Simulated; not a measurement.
# Ba2HN: a short molecular-dynamics run

A trajectory of Ba2HN, a distorted structure with 16 atoms that was not relaxed first: 60 steps of 0.5 fs at constant energy, with velocities drawn for 1200 K.

Method: DFT PBE, plane waves, PAW, scalar-relativistic, no spin polarisation.

### 1 The system as given

The cell holds 16 atoms (Ba8H4N4): a = 8.070 Å, b = 8.109 Å, c = 7.132 Å, α = 106.61°, β = 91.09°, γ = 118.18°.

Structure file:

```
N Ba H
1.0
     8.06864    0.11751   -0.04009
    -3.93255    7.09160    0.01742
    -0.06793   -2.38602    6.72081
N Ba H
4 8 4
Direct
  0.24894 0.99342 0.48765
  0.27257 0.51117 0.50856
  0.73181 0.99316 0.50256
  0.75674 0.50455 0.50709
  0.12499 0.23744 0.71487
  0.12930 0.74621 0.71642
  0.60607 0.22772 0.71239
  0.61868 0.74118 0.72152
  0.38047 0.26451 0.29092
  0.36312 0.76338 0.27317
  0.88400 0.25592 0.27377
  0.87470 0.75985 0.27815
  0.98589 0.99903 0.01074
  0.99992 0.51424 0.01348
  0.50333 0.01655 0.00217
  0.49912 0.49851 0.01456
```

### 2 Molecular dynamics

Contents of input.yaml:

```yaml
crystal:
  lattice:
    - [8.068636, 0.117507, -0.040093]
    - [-3.932554, 7.091598, 0.017422]
    - [-0.067934, -2.386018, 6.720813]
  atoms:
    - { symbol: "N", position: [0.248936, 0.993419, 0.487651] }
    - { symbol: "N", position: [0.272568, 0.51117, 0.50856] }
    - { symbol: "N", position: [0.731807, 0.993165, 0.502557] }
    - { symbol: "N", position: [0.756737, 0.504555, 0.50709] }
    - { symbol: Ba, position: [0.124991, 0.237436, 0.714866] }
    - { symbol: Ba, position: [0.1293, 0.746213, 0.716416] }
    - { symbol: Ba, position: [0.606069, 0.227715, 0.712385] }
    - { symbol: Ba, position: [0.618677, 0.741185, 0.721518] }
    - { symbol: Ba, position: [0.38047, 0.264511, 0.290918] }
    - { symbol: Ba, position: [0.363123, 0.763384, 0.273172] }
    - { symbol: Ba, position: [0.884, 0.255917, 0.273768] }
    - { symbol: Ba, position: [0.874697, 0.759852, 0.278146] }
    - { symbol: H, position: [0.985895, 0.99903, 0.010739] }
    - { symbol: H, position: [0.999925, 0.51424, 0.013484] }
    - { symbol: H, position: [0.503334, 0.016546, 0.002174] }
    - { symbol: H, position: [0.499123, 0.498513, 0.014558] }
kpoints:
  mp_grid: { grid: [2, 2, 2] }
magnetization:
  spin_polarized: false
scf:
  occupations: { method: fermi_dirac, width: 0.05 }
hamiltonian:
  pseudopotentials: { kind: paw }
  xc: pbe
basis:
  ecutwfc: 420
md:
  timestep: 0.5
  n_steps: 60
  ensemble: nve
  temperature: 1200.0
  initial_velocities: maxwell_boltzmann
  seed: 352336
```

Launch:

```bash
$ dft run input.yaml --threads 2 --pin off --max-ram 2560MiB --backend cpu --events-out ev --progress --plain --runs-dir out
```

Log, shortened:

```text
Warning: md: disabling space-group detection — thermal motion breaks the input geometry's symmetry, so no spatial operation reduces the k-mesh or symmetrises the density; time reversal is kept, so that k and −k are solved as one point where they differ and the mesh holds both, and exact [...]
Warning: RAYON_NUM_THREADS=2 ignored (pool sized by the plan → 2); use --threads N
[...]
Pseudopotentials: kind: paw
Pseudopotential: N, paw, valence charge 5, recommended cutoff 420 eV (normal), N.paw
Pseudopotential: Ba, paw, valence charge 10, recommended cutoff 420 eV (normal), Ba.paw
Pseudopotential: H, paw, valence charge 1, recommended cutoff 420 eV (normal), H.paw
Functional definition: PBE
[...]
Crystal: 16 atoms, lattice volume = 387.607 Å³
Basis set: ecut = 420 eV, 7589 PW (Γ), exchange–correlation on 108×120×96 points (8 copies of the dense FFT grid, shifted against one another)
Bands: 68, of which v1, the nominal top of the filled ones, is band 52 counted from 1 (51 counted from 0)
Symmetry: 1 space group operations
k-points: 8
[...]
SCF iter   1: F=—  HF=-49203.564234 eV  |F-HF|=—  |Δ(HF+E_count)|=         —  Δρ=1.81e-3  dr2=1.68e-2  ethr=1.77e-3  ⟨swp⟩=14.0  Hψ=3654  notcnv=0  defer=4
[...]
md step     0: t =     0.00 fs  T =  1200.0 K  F+E_penalty+E_count = -49203.56705603 eV  E_kin = 2.326680 eV  conserved = -49201.24037605 eV  (8 SCF iters)
[...]
md step     3: t =     1.50 fs  T =  1189.1 K  F+E_penalty+E_count = -49203.54590156 eV  E_kin = 2.305518 eV  conserved = -49201.24038311 eV  (7 SCF iters)
md step     4: t =     2.00 fs  T =  1181.3 K  F+E_penalty+E_count = -49203.53088178 eV  E_kin = 2.290497 eV  conserved = -49201.24038455 eV  (7 SCF iters)
```

### 3 More of the same log

Output, continued, shortened:

```text
md step     5: t =     2.50 fs  T =  1171.6 K  F+E_penalty+E_count = -49203.51191335 eV  E_kin = 2.271529 eV  conserved = -49201.24038454 eV  (3 SCF iters)
[...]
md step    19: t =     9.50 fs  T =   887.4 K  F+E_penalty+E_count = -49202.96056008 eV  E_kin = 1.720547 eV  conserved = -49201.24001289 eV  (2 SCF iters)
[...]
md step    33: t =    16.50 fs  T =   806.7 K  F+E_penalty+E_count = -49202.80414395 eV  E_kin = 1.564036 eV  conserved = -49201.24010821 eV  (3 SCF iters)
[...]
md step    47: t =    23.50 fs  T =   871.9 K  F+E_penalty+E_count = -49202.93081507 eV  E_kin = 1.690525 eV  conserved = -49201.24029031 eV  (2 SCF iters)
[...]
md step    59: t =    29.50 fs  T =   782.7 K  F+E_penalty+E_count = -49202.75780805 eV  E_kin = 1.517596 eV  conserved = -49201.24021218 eV  (3 SCF iters)
[...]
md step    60: t =    30.00 fs  T =   771.4 K  F+E_penalty+E_count = -49202.73580183 eV  E_kin = 1.495591 eV  conserved = -49201.24021045 eV  (6 SCF iters)
SCF converged after 6 iterations
Free energy (F): -49202.735802 eV
[...]
E sigma→0 (E₀):  -49202.735797 eV
Entropy (-TS):   -0.000011 eV (-0.001 meV/atom)
Fermi energy:    8.290971 eV
[...]
--- Forces (eV/Å), atoms counted from 1 ---
  atom   1  N      1.09689330    -0.26951106     0.14216221
  atom   2  N     -0.26820372     1.15650376    -0.39707693
  atom   3  N     -1.06622266     0.00829712     0.21161550
  atom   4  N     -0.87267947    -0.68152809    -0.35383692
  atom   5  Ba    -0.10536710    -0.74725582     0.20885264
  atom   6  Ba     0.16013955     0.28930605     0.74935107
  atom   7  Ba     0.43682715     0.31321239    -0.14239673
  atom   8  Ba     0.02294272    -0.26352409     0.21191733
[...]
--- MD trajectory: 60 steps, t = 0.0 → 30.0 fs ---
  final state: T = 771.4 K   F+E_penalty+E_count = -49202.73580183 eV   E_kin = 1.495591 eV
  conserved energy: peak-to-peak 5.192e-4 eV (3.245e-5 eV/atom) over 30.0 fs
```

Wall time 3.6 min (2 threads of Arm Neoverse V1, shared host); peak memory 0.87 GiB.

### 4 What the atoms did

One step in 3; energies are changes from step 0; msd is the mean square displacement from the start, the centre of mass held:

```
time (fs)  T (K)  potential energy change (meV/atom)  total energy change (meV/atom)  msd H (Å²)  msd N (Å²)  msd Ba (Å²)
      0.0   1200                                 0.0                            0.00       0.000       0.000        0.000
      1.5   1189                                 1.3                            0.00       0.008       0.000        0.000
      3.0   1160                                 4.9                            0.00       0.031       0.002        0.000
      4.5   1113                                10.5                            0.00       0.067       0.004        0.000
      6.0   1051                                18.0                            0.00       0.111       0.007        0.001
      7.5    981                                26.6                            0.01       0.159       0.012        0.001
      9.0    910                                35.2                            0.02       0.205       0.016        0.001
     10.5    848                                42.7                            0.03       0.244       0.022        0.002
     12.0    805                                47.9                            0.03       0.272       0.028        0.002
     13.5    786                                50.2                            0.03       0.286       0.035        0.003
     15.0    788                                49.9                            0.02       0.286       0.043        0.004
     16.5    807                                47.7                            0.02       0.275       0.050        0.005
     18.0    831                                44.7                            0.01       0.257       0.058        0.005
     19.5    854                                41.9                            0.01       0.235       0.065        0.006
     21.0    869                                40.1                            0.00       0.213       0.073        0.007
     22.5    874                                39.5                            0.00       0.195       0.080        0.008
     24.0    869                                40.1                            0.01       0.183       0.087        0.009
     25.5    854                                41.9                            0.01       0.179       0.093        0.011
     27.0    832                                44.6                            0.01       0.182       0.098        0.012
     28.5    804                                48.0                            0.01       0.193       0.103        0.013
     30.0    771                                52.0                            0.01       0.210       0.107        0.014
```

time (fs), T (K) and a bar:
```
      0.0       1200 ##############################
      1.5       1189 #############################
      2.5       1172 ############################
      4.0       1130 #########################
      5.0       1094 #######################
      6.5       1029 ##################
      8.0        957 #############
      9.0        910 ##########
     10.5        848 #####
     11.5        817 ###
     13.0        789 #
     14.5        785 #
     15.5        793 ##
     17.0        815 ###
     18.5        839 #####
     19.5        854 ######
     21.0        869 #######
     22.0        874 #######
     23.5        872 #######
     25.0        860 ######
     26.0        847 #####
     27.5        823 ####
     28.5        804 ##
     30.0        771
```

Pair distribution over the second half of the run:

```
r (Å)  g N–Ba  g Ba–H
 0.68    0.00    0.00
 0.84    0.00    0.00
 1.00    0.00    0.00
 1.16    0.00    0.00
 1.32    0.00    0.00
 1.48    0.00    0.00
 1.64    0.00    0.00
 1.80    0.00    0.00
 1.96    0.00    0.00
 2.12    0.00    0.00
 2.28    0.10    0.00
 2.44    2.42    0.29
 2.60    3.06    1.88
 2.76    6.09    2.27
 2.92    5.78    3.58
 3.08    1.23    3.60
 3.24    0.17    2.01
```

First peaks of g(r) (not always the tallest), and, where a minimum follows, the mean number of second-named atoms round a first-named one up to the next minimum:

```
pair  peak (Å)  height  minimum (Å)  neighbours
N–Ba      2.84     7.7            -           -
```

### 5 Positions and forces

Extended XYZ, with forces in eV/Å:

```xyz
16
Lattice="8.069 0.118 -0.040 -3.933 7.092 0.017 -0.068 -2.386 6.721" Properties=species:S:1:pos:R:3:forces:R:3 pbc="T T T" time_fs=5.0 T=1094 dE=0.2058
N    -1.996    5.923    3.245    0.087    0.145    0.449
N     0.174    2.382    3.426   -0.529   -0.225   -0.039
N     2.020    5.918    3.325    0.019    0.382    0.085
N     4.145    2.491    3.420    0.109   -0.221   -0.088
Ba    0.014    0.009    4.806   -0.342   -0.123    0.175
Ba   -1.928    3.580    4.812   -0.319   -0.269    0.038
Ba    3.937   -0.015    4.772    0.486    0.283    0.156
Ba    2.056    3.624    4.832    0.149    0.056    0.055
Ba    1.998    1.223    1.961    0.205    0.373   -0.532
Ba   -0.088    4.797    1.848    0.585   -0.104   -0.181
Ba    6.106    1.268    1.790   -0.389   -0.058    0.362
Ba    4.035    4.826    1.849   -0.124   -0.150    0.026
H     3.859    7.282   -0.197    0.377    0.051    0.244
H     6.159    3.489    0.266   -0.020    0.134   -0.396
H     3.954    0.133   -0.048    0.052   -0.032    0.055
H     2.315    3.704    0.226   -0.347   -0.242   -0.410
16
Lattice="8.069 0.118 -0.040 -3.933 7.092 0.017 -0.068 -2.386 6.721" Properties=species:S:1:pos:R:3:forces:R:3 pbc="T T T" time_fs=10.0 T=867 dE=0.6466
N    -2.060    5.937    3.213    0.564    0.170    0.474
N     0.184    2.317    3.434   -0.498    0.050   -0.113
N     2.076    5.913    3.287   -0.298    0.311    0.196
N     4.205    2.521    3.452   -0.036   -0.404   -0.024
Ba    0.000    0.025    4.808   -0.357   -0.221    0.149
Ba   -1.916    3.561    4.802   -0.363   -0.155    0.035
Ba    3.929   -0.017    4.777    0.499    0.297    0.078
Ba    2.083    3.641    4.826    0.067   -0.043    0.023
Ba    1.986    1.221    1.976    0.209    0.332   -0.639
Ba   -0.084    4.789    1.862    0.494   -0.044   -0.210
Ba    6.104    1.271    1.772   -0.357   -0.388    0.570
Ba    4.020    4.824    1.851    0.176   -0.017    0.212
H     3.781    7.401   -0.386    0.462   -0.034    0.520
H     6.269    3.282    0.377   -0.028    0.578   -0.660
H     3.926    0.087   -0.077    0.086    0.009    0.079
H     2.480    3.790    0.266   -0.618   -0.441   -0.690
16
Lattice="8.069 0.118 -0.040 -3.933 7.092 0.017 -0.068 -2.386 6.721" Properties=species:S:1:pos:R:3:forces:R:3 pbc="T T T" time_fs=15.0 T=788 dE=0.7984
N    -2.114    5.954    3.189    0.899    0.096    0.399
N     0.186    2.253    3.441   -0.433    0.417   -0.213
N     2.127    5.913    3.251   -0.561    0.218    0.214
N     4.264    2.544    3.483   -0.222   -0.530   -0.050
Ba   -0.013    0.040    4.811   -0.306   -0.252    0.167
Ba   -1.905    3.542    4.792   -0.328   -0.054    0.137
Ba    3.922   -0.017    4.781    0.467    0.323    0.023
Ba    2.111    3.657    4.821    0.049   -0.094    0.062
Ba    1.975    1.219    1.990    0.200    0.246   -0.772
Ba   -0.080    4.780    1.875    0.372    0.015   -0.247
Ba    6.101    1.272    1.754   -0.337   -0.474    0.673
Ba    4.005    4.822    1.854    0.235   -0.052    0.081
H     3.809    7.508   -0.454    0.381   -0.254    0.631
H     6.373    3.207    0.336   -0.045    0.711   -0.656
H     3.918    0.043   -0.088    0.143    0.052    0.090
H     2.506    3.776    0.151   -0.515   -0.367   -0.539
16
Lattice="8.069 0.118 -0.040 -3.933 7.092 0.017 -0.068 -2.386 6.721" Properties=species:S:1:pos:R:3:forces:R:3 pbc="T T T" time_fs=20.0 T=860 dE=0.6589
N    -2.152    5.973    3.171    1.077   -0.057    0.261
N     0.180    2.196    3.445   -0.362    0.789   -0.325
N     2.168    5.916    3.219   -0.766    0.146    0.175
N     4.319    2.558    3.513   -0.442   -0.606   -0.150
Ba   -0.028    0.055    4.813   -0.201   -0.355    0.217
Ba   -1.895    3.524    4.782   -0.201    0.041    0.341
Ba    3.916   -0.017    4.786    0.430    0.322   -0.049
Ba    2.139    3.674    4.816    0.066   -0.106    0.134
Ba    1.964    1.218    2.003    0.202    0.126   -0.917
Ba   -0.075    4.772    1.887    0.240    0.073   -0.293
Ba    6.097    1.273    1.738   -0.244   -0.205    0.545
Ba    3.990    4.820    1.856    0.240   -0.131   -0.265
H     3.928    7.556   -0.375    0.240   -0.403    0.536
H     6.463    3.292    0.147   -0.215    0.399   -0.226
H     3.944    0.011   -0.077    0.198    0.083    0.078
H     2.412    3.679   -0.087   -0.261   -0.116   -0.065
16
Lattice="8.069 0.118 -0.040 -3.933 7.092 0.017 -0.068 -2.386 6.721" Properties=species:S:1:pos:R:3:forces:R:3 pbc="T T T" time_fs=25.0 T=860 dE=0.6593
N    -2.173    5.991    3.159    1.140   -0.204    0.144
N     0.168    2.152    3.442   -0.307    1.059   -0.402
N     2.196    5.923    3.190   -0.935    0.073    0.157
N     4.367    2.562    3.541   -0.675   -0.652   -0.267
Ba   -0.042    0.070    4.817   -0.064   -0.593    0.240
Ba   -1.885    3.505    4.773   -0.013    0.142    0.584
Ba    3.910   -0.017    4.791    0.439    0.296   -0.129
Ba    2.167    3.690    4.811    0.060   -0.162    0.191
Ba    1.954    1.216    2.014    0.240   -0.011   -1.027
Ba   -0.069    4.764    1.900    0.099    0.127   -0.358
Ba    6.093    1.274    1.723   -0.169   -0.071    0.505
Ba    3.975    4.818    1.858    0.418   -0.086   -0.478
H     4.104    7.513   -0.171    0.081   -0.318    0.247
H     6.501    3.476   -0.096   -0.412    0.193    0.248
H     4.017   -0.001   -0.049    0.218    0.098    0.037
H     2.252    3.553   -0.343   -0.118    0.108    0.306
16
Lattice="8.069 0.118 -0.040 -3.933 7.092 0.017 -0.068 -2.386 6.721" Properties=species:S:1:pos:R:3:forces:R:3 pbc="T T T" time_fs=30.0 T=771 dE=0.8313
N    -2.174    6.005    3.149    1.097   -0.270    0.142
N     0.151    2.127    3.433   -0.268    1.157   -0.397
N     2.208    5.930    3.164   -1.066    0.008    0.212
N     4.403    2.554    3.564   -0.873   -0.682   -0.354
Ba   -0.057    0.083    4.820   -0.105   -0.747    0.209
Ba   -1.875    3.486    4.764    0.160    0.289    0.749
Ba    3.905   -0.016    4.795    0.437    0.313   -0.142
Ba    2.196    3.706    4.806    0.023   -0.264    0.212
Ba    1.943    1.215    2.023    0.349   -0.113   -1.043
Ba   -0.063    4.757    1.911   -0.027    0.192   -0.427
Ba    6.089    1.275    1.709   -0.131   -0.088    0.583
Ba    3.962    4.816    1.859    0.667    0.004   -0.582
H     4.298    7.394    0.090   -0.144   -0.174   -0.112
H     6.444    3.707   -0.284   -0.399    0.018    0.476
H     4.141    0.010   -0.012    0.169    0.088   -0.036
H     2.066    3.451   -0.529    0.111    0.267    0.510
```

### 6 Summary of results

| quantity | value |
| --- | --- |
| length | 60 steps of 0.5 fs |
| temperature, first and last step | 1200 and 771 K |
| temperature, second half | mean 836 K, from 771 to 874 K |
| potential energy, second half | +44 meV/atom from the start |
| largest change of the total energy | 0.03 meV/atom |
| mean square displacement, second half | H 0.217, N 0.078, Ba 0.009 Å² |

What this shows: The temperature starts at 1200 K and averages 836 K in the second half, where it ranges from 771 to 874 K. The total energy strays from its start by at most 0.03 meV/atom, under 0.1 % of the mean kinetic energy, which is good for a step of 0.5 fs. No atom gets farther than 0.68 Å from its start, with the drift of the whole removed, against a typical distance of 2.8 Å between sites at the start. Averages from a run of 30 fs with 16 atoms are rough. The nuclei move classically, without zero-point motion, which matters most for hydrogen. The k-mesh is coarse.
